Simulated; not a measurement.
AlGaN2, ordered on the rocksalt lattice (P4/mmm) with 4 atoms a cell, relaxed with r2SCAN. The symmetry is P4/mmm (No. 123, tetragonal); conventional cell a = 2.923 Å, c = 4.137 Å, 8.83 Å³ an atom. Around Al lie 6 N at 2.07 Å; around N lie 4 Ga at 2.07 Å and 2 Al at 2.07 Å; around Ga lie 6 N at 2.07 Å; around N lie 4 Al at 2.07 Å and 2 Ga at 2.07 Å.

```yaml
crystal:
  lattice:
    - [2.92256, 0.00000, 0.00000]
    - [0.00000, 2.92256, 0.00000]
    - [0.00000, 0.00000, 4.13723]
  atoms:
    - { symbol: Al, position: [0.00000, 0.00000, 0.00000] }
    - { symbol: N, position: [0.00000, 0.00000, 0.50000] }
    - { symbol: Ga, position: [0.50000, 0.50000, 0.50000] }
    - { symbol: N, position: [0.50000, 0.50000, 0.00000] }
```

The questions ask for values computed with an electronic-structure code on this geometry. Note: simulated data, non-magnetic, for a generated structure that need not be the stable one.

Given (8×8×6 mesh): PBE gives an indirect gap of 1.18 eV, from R to M; the least direct gap is 2.32 eV at Γ.

Task: How does the gap change from PBE to r2SCAN (8×8×6)?

Result: r2SCAN gives an indirect gap of 1.75 eV, from R to M; the least direct gap is 2.92 eV at Γ. The gap differs by +0.57 eV from PBE's.

Task: How does the gap change from PBE to HSE06 (6×6×4)?

Result: With HSE06 the valence top lies at R and the conduction bottom at M, 2.55 eV higher; the smallest vertical gap, at Γ, is 3.68 eV. The gap differs by +1.37 eV from PBE's.

Task: Estimate the gap with PBE0 on 6×6×4.

Result: The PBE0 gap is indirect, 3.25 eV (R to M), below the direct gap of 4.40 eV at Γ. The gap differs by +2.07 eV from PBE's.

Task: What does G0W0@PBE with 105 empty bands, a screening cutoff of 120 eV and a 6×6×4 mesh give?

Result: 2.32 eV (the shift on the mesh added to PBE's least gap). The quasiparticle gap on this mesh is 2.32 eV (R to M), against 1.18 eV from PBE: +1.14 eV. Renormalisation factors Z lie between 0.77 and 0.83. G0W0 here is at a finite number of bands, screening cutoff and k mesh, not at the basis limit.

Task: Roughly how does the cost of the PBE+SOC run (8×8×6) compare with r2SCAN's (8×8×6)?

Result: About 3 times as much (26 core-seconds against 8 core-seconds, on 2 threads of AMD EPYC 7R43 64-Core Processor (Zen 3), on a shared host).

Task: How strongly does the crystal screen a field with clamped ions (r2SCAN)?

Result: The clamped-ion dielectric constant comes out as 5.90 along x and y, 5.92 along z. Born charges, averaged over directions: Al +3.05, N -3.33 to -3.17, Ga +3.45 e.

Task: Going by these computed values, what does each step up buy?

Result: r2SCAN covers 42 % of the step from PBE to HSE06, while HSE06 needs about 14 times r2SCAN's cost (on a coarser mesh). Spin-orbit coupling moves the least or the direct gap by up to 0.01 eV, so it can be left out where a tenth of an eV counts. Among these functionals the gap stays indirect.

Only the levels marked +SOC include spin-orbit coupling.

The meshes of the hybrids are coarse, so their gaps aren't converged to the digits shown.

With a shallow d shell on the cation, G0W0 converges slowly in bands and cutoff, so these values are in doubt.
